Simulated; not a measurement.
All numbers below come from DFT PBE, scalar-relativistic, plane waves, PAW. All cells share a 420 eV cutoff and Γ-centred k meshes spaced at most about 0.3 Å⁻¹ (about 0.25 or finer for metals, 2π included). Spin is collinear.

These are static total energies at zero pressure.

Two relaxed structures of Na2V2Te3:

A. (opposed moments near 1.7 μB on the magnetic atoms; signs in the order of the file 0 0 + − 0 0 0)

```xyz
7
Lattice="4.7521 0.0000 0.0000 -2.3760 4.1154 0.0000 0.0000 0.0000 10.4112" Properties=species:S:1:pos:R:3 pbc="T T T"
Na    0.0000    2.7436    9.3005
Na    2.3760    1.3718    1.1107
V     0.0000    2.7436    4.7445
V     2.3760    1.3718    5.6668
Te    0.0000    0.0000    5.2056
Te    0.0000    2.7436    2.1641
Te    2.3760    1.3718    8.2471
```

B. (parallel moments up to 2.5 μB)

```xyz
7
Lattice="4.8738 0.0000 0.0000 -2.4369 4.2208 0.0000 0.0000 0.0000 10.6365" Properties=species:S:1:pos:R:3 pbc="T T T"
Na    0.0000    2.8139    9.4581
Na    2.4369    1.4069    1.1784
V     0.0000    2.8139    4.6616
V     2.4369    1.4069    5.9750
Te    0.0000    0.0000    5.3183
Te    0.0000    2.8139    2.0795
Te    2.4369    1.4069    8.5571
```

Question: Which magnetic state is lower, and by how much?

Answer: A is lower, by 39 meV/atom. The two are one arrangement of atoms in two magnetic states, so this is the energy between those states, with the strain that each brings. A has space group P-3m1 (No. 164), 29.1 Å³/atom and no gap on its mesh; B has space group P-3m1 (No. 164), 31.3 Å³/atom and no gap. The denser one is the lower, and pressure would at first widen the difference. Both come from invented guesses.

These runs have no spin–orbit coupling, which can matter for Te. The magnetic state reached may not be the lowest. Cells relaxed within their symmetry can be saddle points.
